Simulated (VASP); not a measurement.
Write the native input for VASP 6.6.1 that does the following.

| Property | Result |
| --- | --- |
| Task | work function |
| Functional | PBE |
| Potentials or basis | VASP PAW PBE potentials, release 64 (Si, Ni) |
| Cutoff | 520 eV |
| k mesh | 10 × 10 × 1 |
| Occupations | methfessel-paxton, width 0.1 eV |
| Spin | no spin polarisation |
| Dipole correction | no |
| Further INCAR settings | ALGO = Normal; EDIFF = 1e-06 |

The structure of Si2Ni lies in POSCAR:

```
Si2Ni                                   
1.0
    3.8668983000      0.0000000000      0.0000000000
   -1.9334491000      3.3488322000      0.0000000000
    0.0000000000      0.0000000000     30.6252887400
  Si              Ni            
     4     2
Direct
     0.6666669999999968    0.3333330000000032    0.4280994112633844
     0.0000000000000000    0.0000000000000000    0.4728383888148167
     0.3333340000000007    0.6666659999999993    0.5271649111851863
     0.6666669999999968    0.3333330000000032    0.5719005887366158
     0.3333340000000007    0.6666659999999993    0.4503168218515196
     0.0000000000000000    0.0000000000000000    0.5496798781484774
```

The cell was built by a generator and needn't be a form met in nature.

These files were run (other wordings do the same):

INCAR

```
PREC = Accurate
ENCUT = 520
EDIFF = 1E-6
ISMEAR = 1
SIGMA = 0.1
LREAL = False
LASPH = True
NELM = 150
ALGO = Normal
ISIF = 2
LWAVE = False
LCHARG = True
GGA = PE
LVHAR = True
LVACPOTAV = True
KPAR = 2
```

KPOINTS

```
regular mesh
0
Gamma
  10 10 1
```

Potentials or basis: VASP PAW PBE potentials, release 64 (Si, Ni).

The run is started by

```sh
$ cat potpaw_PBE.64/Si/POTCAR potpaw_PBE.64/Ni/POTCAR > POTCAR
$ mpirun -np 2 vasp_std > vasp.out
```

Results of the run:

| Item | Value |
| --- | --- |
| Largest force | 0.019 eV/Å |
| Band gap on the k mesh | none (metal or under the smearing width) |

Run time: 2.3 min on 2 MPI ranks on Intel(R) Xeon(R) 6975P-C (Granite Rapids) (shared host), peak memory 0.51 GiB a rank.
